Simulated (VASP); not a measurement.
The system is PtRh.

```xyz
2
Lattice="0.0000 2.5833 2.5833 2.5833 0.0000 2.5833 2.5833 2.5833 0.0000" Properties=species:S:1:pos:R:3 pbc="T T T"
Rh    2.5833    2.5833    2.5833
Pt    0.0000    0.0000    0.0000
```

The cell was built by a generator and needn't be a form met in nature.

```yaml
Program: VASP 6.6.1
Task: relaxation of cell and atoms
Functional: PBEsol
Potentials_or_basis: VASP PAW PBE potentials, release 64 (Rh_pv, Pt)
Cutoff: 600 eV
k_mesh: 9 × 9 × 9
Occupations: fermi-dirac, width 0.05 eV
Spin: no spin polarisation
```

At the start: pressure -8.2 GPa; volume 17.24 Å³/atom.

Q: Where does the relaxation end?

A: Over 4 steps the energy falls by 19.3 meV/atom and the volume is 16.52 Å³/atom (-4.2 %); space group Fm-3m (No. 225, to 0.05 Å).

The path:
```tsv
step	energy change (eV)	largest force (eV/Å)	pressure (GPa)	volume (Å³)
1	0.0000	0.0000	-8.20	34.48
2	0.1493	0.0000	23.73	30.26
3	-0.0385	0.0000	-0.26	33.08
4	-0.0385	0.0000	-0.04	33.05
```

Final structure:
```cif
data_structure
_symmetry_space_group_name_H-M 'P 1'
_symmetry_Int_Tables_number 1
_cell_length_a 3.6021
_cell_length_b 3.6021
_cell_length_c 3.6021
_cell_angle_alpha 60.000
_cell_angle_beta 60.000
_cell_angle_gamma 60.000
_cell_volume 33.05
loop_
_atom_site_label
_atom_site_type_symbol
_atom_site_fract_x
_atom_site_fract_y
_atom_site_fract_z
_atom_site_occupancy
Rh1 Rh 0.50000 0.50000 0.50000 1
Pt1 Pt 0.00000 0.00000 0.00000 1
```

Caveat: the PAW data sets were made with another functional, which shifts forces and pressure a little.

The PBEsol cell relaxation behind this (2 atoms in its input) took 64 s on one MPI rank of Intel Xeon Platinum 8259CL (Skylake/Cascade Lake). The command was `mpirun -np 1 vasp_std > vasp.out`. The host was shared with other jobs, which can slow a run.
